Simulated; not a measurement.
**O-17 quadrupole couplings of several crystals**

Computed with an electronic-structure code: DFT, r2SCAN, plane waves and PAW, scalar-relativistic, 500 eV cutoff. Q(O-17) = -25.58 mb, I = 5/2. The cells come from the COD, with the atoms relaxed (PBE, cell held). Calculated pressures reach 3 GPa in size and forces 0.3 eV/Å in them. Spin–orbit coupling is left out, which moves gradients at and beside heavy atoms (Hf, Ta) by some per cent and at some sites by far more.

(1) Rank the structures by their largest O-17 |C_Q|, smallest first.
A.
HfO2
Space group P2_1/c (No. 14); a = 5.1180, b = 5.1857, c = 5.2841 Å, β = 99.35°.

| site | Wyckoff | site symmetry | x | y | z |
| --- | --- | --- | --- | --- | --- |
| Hf | 4e | 1 | 0.2767 | 0.0419 | 0.2081 |
| O5 | 4e | 1 | 0.4466 | 0.7584 | 0.4803 |
| O9 | 4e | 1 | 0.0726 | 0.3393 | 0.3389 |
B.
HfSiO4
```cif
data_HfSiO4
_symmetry_space_group_name_H-M 'I4_1/amd:1'
_symmetry_Int_Tables_number 141
_cell_length_a 6.5725
_cell_length_b 6.5725
_cell_length_c 5.9632
_cell_angle_alpha 90.000
_cell_angle_beta 90.000
_cell_angle_gamma 90.000
loop_
_atom_site_label
_atom_site_type_symbol
_atom_site_symmetry_multiplicity
_atom_site_Wyckoff_symbol
_atom_site_fract_x
_atom_site_fract_y
_atom_site_fract_z
Hf Hf 4 a 0.0000 0.5000 0.2500
Si Si 4 b 0.5000 0.0000 0.2500
O O 16 h 0.5000 0.3147 0.8193
```
C.
TaNO
```cif
data_TaNO
_symmetry_space_group_name_H-M 'P2_1/c'
_symmetry_Int_Tables_number 14
_cell_length_a 4.9900
_cell_length_b 5.0500
_cell_length_c 5.2000
_cell_angle_alpha 90.000
_cell_angle_beta 99.800
_cell_angle_gamma 90.000
loop_
_atom_site_label
_atom_site_type_symbol
_atom_site_symmetry_multiplicity
_atom_site_Wyckoff_symbol
_atom_site_fract_x
_atom_site_fract_y
_atom_site_fract_z
Ta Ta 4 e 0.2938 0.0456 0.2159
N N 4 e 0.4428 0.7559 0.4798
O O 4 e 0.0621 0.3258 0.3467
```
D.
SiO2
Space group P3_221 (No. 154); a = 4.9164, c = 5.4084 Å, γ = 120.00°.

```
site  Wyckoff  site symmetry       x       y       z
  Si       3a            .2.  0.4659  0.0000  0.6667
   O       6c              1  0.4102  0.2742  0.7794
```

Results:

(1) A (0.811 MHz), C (1.91 MHz), B (2.94 MHz), D (5.70 MHz).

Timing: 4 timed runs behind this (inputs of 9 to 12 atoms) took 12 to 33 s of wall time each, on 4 threads of various Intel Xeon processors. Launch command: `dft run input.yaml --threads 4 --pin off --max-ram 8192MiB --backend cpu --events-out ev --progress --plain --runs-dir out`. The hosts were shared with other jobs. The program was a development build.
